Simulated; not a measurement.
**Calculated 14N nuclear quadrupole resonance for Si3N4**

Cell: a structure deposited in the COD whose atoms were relaxed with PBE, the cell held.

Space group P31c (No. 159); a = 7.7696, c = 5.6318 Å, γ = 120.00°.

| site | Wyckoff | site symmetry | x | y | z |
| --- | --- | --- | --- | --- | --- |
| Si1 | 6c | 1 | 0.0823 | 0.5120 | 0.6910 |
| Si7 | 6c | 1 | 0.2535 | 0.1675 | 0.4841 |
| N13 | 2a | 3.. | 0.0000 | 0.0000 | 0.4851 |
| N15 | 2b | 3.. | 0.3333 | 0.6667 | 0.6331 |
| N17 | 6c | 1 | 0.6557 | 0.6101 | 0.4639 |
| N23 | 6c | 1 | 0.3158 | 0.3186 | 0.7309 |

One atom of each set is listed.

Level of theory: DFT, r2SCAN, plane waves and PAW, scalar-relativistic, 500 eV cutoff, Γ-centred 4×4×5 k-points, Fermi–Dirac smearing 0.02 eV.

14N: I = 1, Q = 20.44 mb (year-2017 value). Static lattice, zero field.

(1) At which frequencies do the 14N NQR lines lie?

## Answers

(1) For I = 1 the lines are ν± = (3/4)|C_Q|(1 ± η/3) and ν₀ = |C_Q|η/2.

| site | atoms | V_zz (10²¹ V/m²) | C_Q (MHz) | η | line frequencies (MHz) |
| --- | --- | --- | --- | --- | --- |
| N13 | 2 | -5.64 | -2.79 | 0.00 | 2.09 |
| N15 | 2 | -3.77 | -1.86 | 0.00 | 1.40 |
| N17 | 6 | -4.56 | -2.25 | 0.12 | 0.138, 1.62, 1.76 |
| N23 | 6 | -4.46 | -2.21 | 0.11 | 0.126, 1.59, 1.72 |

An axis of threefold or higher order runs through N13 and N15, so V_zz lies along it and η is zero. At N17 and N23 V_zz stands upright on the plane through its three neighbours (within 4°) in each case.

The database entry as given showed forces above 3 eV/Å or a pressure above 30 GPa, though relaxing it moves no atom far.

Run time: the run behind this (28 atoms in its input) took 1.9 min of wall time on one thread of Arm Neoverse V2. The command was `dft run input.yaml --threads 1 --pin off --max-ram 2560MiB --backend cpu --events-out ev --progress --plain --runs-dir out`. The host was shared with other jobs. The program was a development build.
